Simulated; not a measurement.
**MgGeP2: the band gap up the ladder of functionals**

The task here is to estimate one member of a computed series from the others.

Code: an electronic-structure code. PAW datasets, plane waves. Spin-unpolarised throughout. Whether this structure exists isn't addressed.

**The system as given**

The cell was relaxed beforehand with r2SCAN.

Space group Pmn2_1 (No. 31), orthorhombic; conventional cell a = 3.935 Å, b = 8.110 Å, c = 5.589 Å, 22.29 Å³ an atom. Mg has 4 P at 2.47–2.62 Å; P has 1 Ge at 2.24 Å and 3 Mg at 2.47–2.52 Å; Ge has 4 P at 2.24–2.43 Å; P has 3 Ge at 2.36–2.43 Å and 1 Mg at 2.62 Å.

The structure in full:

```xyz
8
Lattice="3.9349 0.0000 0.0000 0.0000 8.1097 0.0000 0.0000 0.0000 5.5885" Properties=species:S:1:pos:R:3 pbc="T T T"
Mg    0.0000    5.0653   -0.0745
P     1.9675    5.1939    4.0322
Mg    1.9675    3.0444    2.7197
P     0.0000    2.9159    1.2380
Ge    0.0000    0.9720    0.1296
P     1.9675    0.9455    4.2955
Ge    1.9675    7.1378    2.9238
P     0.0000    7.1643    1.5013
```

The first run:

The input, input.yaml:

```yaml
crystal:
  lattice:
    - [3.9349391605, 0.0, 0.0]
    - [0.0, 8.10974728, 0.0]
    - [0.0, 0.0, 5.5885331292]
  atoms:
    - { symbol: Mg, position: [0.0, 0.6246000547, -0.0133355491] }
    - { symbol: P, position: [0.5, 0.6404485305, 0.7215175255] }
    - { symbol: Mg, position: [0.5, 0.3753999453, 0.4866644509] }
    - { symbol: P, position: [0.0, 0.3595514695, 0.2215175255] }
    - { symbol: Ge, position: [0.0, 0.1198547619, 0.0231848815] }
    - { symbol: P, position: [0.5, 0.1165850393, 0.7686331422] }
    - { symbol: Ge, position: [0.5, 0.8801452381, 0.5231848815] }
    - { symbol: P, position: [0.0, 0.8834149607, 0.2686331422] }
kpoints:
  mp_grid: { grid: [6, 4, 6] }
  band_path:
    path:
      - [[0.0, 0.0, 0.0], [0.5, 0.0, 0.0], [0.5, 0.5, 0.0], [0.0, 0.5, 0.0], [0.0, 0.0, 0.0], [0.0, 0.0, 0.5], [0.5, 0.0, 0.5], [0.5, 0.5, 0.5], [0.0, 0.5, 0.5], [0.0, 0.0, 0.5]]
      - [[0.5, 0.0, 0.0], [0.5, 0.0, 0.5]]
      - [[0.0, 0.5, 0.0], [0.0, 0.5, 0.5]]
      - [[0.5, 0.5, 0.0], [0.5, 0.5, 0.5]]
    npoints: 10
hamiltonian:
  xc: pbe
scf:
  occupations: { method: fermi_dirac, width: 0.02 }
  n_extra_bands: 6
output:
  forces: true
  stress: true
  eigenvalues: true
```

On the command line:

```bash
$ dft run input.yaml --threads 2 --pin off --max-ram 29491MiB --backend cpu --events-out ev --progress --plain --runs-dir out
```

Among the steps run: PBE bands along the symmetry lines; r2SCAN; HSE06; PBE+SOC at the same geometry; PBE0 at the same geometry.

One table of the session follows, with a row left open; its other results are not shown here.

| level | gap (eV) |
| --- | --- |
| PBE | 0.22 |
| r2SCAN | 0.42 |
| HSE06 | ? |
| PBE+SOC | 0.22 |
| PBE0 | 1.56 |

**Question.** Estimate the row for HSE06.

The run gave: gap (eV): 0.88. In the column «gap (eV)» it lies between r2SCAN (0.42) and PBE0 (1.56).

Meshes: PBE 6×4×6, r2SCAN 6×4×6, HSE06 4×2×4, PBE+SOC 6×4×6, PBE0 4×2×4

The gap runs from 0.22 eV (PBE+SOC) to 1.56 eV (PBE0). Against HSE06, PBE is short by 0.66 eV, at 25 % of it, and r2SCAN 48 %. PBE0 lies 0.69 eV above HSE06, which differs from it by screening the long-range exchange.

Caveats from the session: Warnings in the runs' records: stress scf threshold loose, stress exchange threshold loose.

Run times: 5 timed runs behind this (inputs of 8 atoms) took 15 to 50 s of wall time each (median 37 s), on 2 threads of AMD EPYC 7R13 (Zen 3), plus one NVIDIA H100 GPU for 3 of the runs. Among them: PBE band structure, 34 s on 2 threads; r2SCAN single point, 37 s on 2 threads; HSE06 single point, 39 s on one NVIDIA H100 GPU, with 2 threads; PBE0 single point, 50 s on one NVIDIA H100 GPU, with 2 threads. The times give a sense of scale, and aren't a controlled comparison. The hosts were shared with other jobs. The program was a development build.
